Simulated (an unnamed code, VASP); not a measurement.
# One calculation of BN, two programs

```
B N
1.0
     2.36100    0.00000    0.00000
    -1.18050    2.04469    0.00000
     0.00000    0.00000   28.00000
B N
1 1
Cartesian
  0.0000 1.3631 14.4285
  1.1805 0.6816 13.5715
```

Alike in both runs: task single point; functional r2SCAN; k mesh 12 × 12 × 1; occupations gaussian, width 0.02 eV; no spin polarisation.

|  | VASP | unnamed code |
| --- | --- | --- |
| version | VASP 6.6.1 | unnamed code |
| potentials or method | VASP PAW PBE potentials, release 64 (B, N) | scalar-relativistic, plane waves, PAW |
| plane-wave cutoff (eV) | 520 | 500 |
| valence electrons in the cell | 8 | 8 |

```tsv
	VASP	unnamed code	unnamed code less VASP
gap on the k mesh at the Fermi level (eV)	none	none	-
rms of the force components (eV/Å)	4.646	4.680	+0.0333
work function, face that differs most (eV)	4.51	4.57	+0.058
```

Atom by atom the forces differ by 0.033 eV/Å (rms over components). A gap of «none» marks a metal or a gap that the smearing closes. The unnamed code warned: «xc_potential_rough_in_thin_density».

Caveats: the PAW data sets were made with another functional, which shifts forces and pressure a little (VASP).

How long it took:

|  | VASP | unnamed code |
| --- | --- | --- |
| wall time | not given | 3.6 s |
| run on | 1 core | 4 threads |
| processor | Intel Xeon Platinum 8175M (Skylake/Cascade Lake) | Arm Neoverse V1 |
| launch command | `mpirun -np 1 vasp_std > vasp.out` | `dft run input.yaml --threads 4 --pin off --max-ram 12288MiB --backend cpu --events-out ev --progress --plain --runs-dir out` |

Each run was timed once on a host shared with other jobs, which can slow it. A time includes anything else that the run computed. The unnamed code was a development build. These times show the scale of the cost.
